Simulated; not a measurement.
A plane-wave DFT run (scalar-relativistic PAW potentials unless the input names others): input and command.

```yaml
crystal:
  lattice:
    - [2.947306086, 0.0, 0.0]
    - [-1.473653043, 2.5524419432, 0.0]
    - [0.0, 0.0, 30.0]
  atoms:
    - { symbol: Ta, position: [0.3333333333, 0.6666666667, 0.5448946706] }
    - { symbol: Ta, position: [0.6666666667, 0.3333333333, 0.4551053294] }
    - { symbol: "N", position: [0.0, 0.0, 0.5] }
  periodic: [true, true, false]
basis:
  ecutwfc: 420
kpoints:
  mp_grid: { grid: [18, 18, 1] }
hamiltonian:
  xc: pbe
  dispersion: d3bj
scf:
  occupations: { method: gaussian, width: 0.1 }
  max_iter: 100
output:
  forces: true
  eigenvalues: true
  stresss: true
```

```bash
dft run input.yaml --threads 1 --pin off --max-ram 2560MiB --backend cpu --events-out ev --progress --plain --runs-dir out
```

Question: Will this input run?

Answer: The program refuses it, because of a misspelt key (the key output.stress typed as stresss). With the key spelt rightly it is accepted.

Abridged log:
```
Error: YAML parse error: error: line 24 column 3: unknown field `stresss`, expected one of write_density, write_potential, write_potential_components, volumetric_format, write_bands, fatbands, populations, hubbard, elf, band_densities, bader, dos, optics, efg, charged_corrections, wannier, polarization, topological_invariants, transmission, current_voltage, crpa, pair_interaction, rpa_energy, embedding, core_levels, xc_energy_on_converged_density, boltztrap, local_orbitals, orbitals, eigenstates, states_by_energy, atomic_orbital_hamiltonian, active_space, given_orbital_levels, support_matrices ...
  --> <input>:24:3
   |
22 |   forces: true
23 |   eigenvalues: true
24 |   stresss: true
   |   ^ unknown field `stresss`, expected one of write_density, write_potential, write_potential_components, volumetric_format, write_bands, fatbands, populations, hubbard, elf, band_densities, bader, dos, optics, efg, charged_corrections, wannier, polarization, topological_invariants, transmission, current_voltage, crpa, pair_interaction, rpa_energy, embedding, core_levels, xc_energy_on_converged_density, boltztrap, local_orbitals, orbitals, eigenstates, states_by_energy, atomic_orbital_hamiltonian, active_space, given_orbital_levels, support_matrices, forces, stress, cutoff_correction, eige ...
```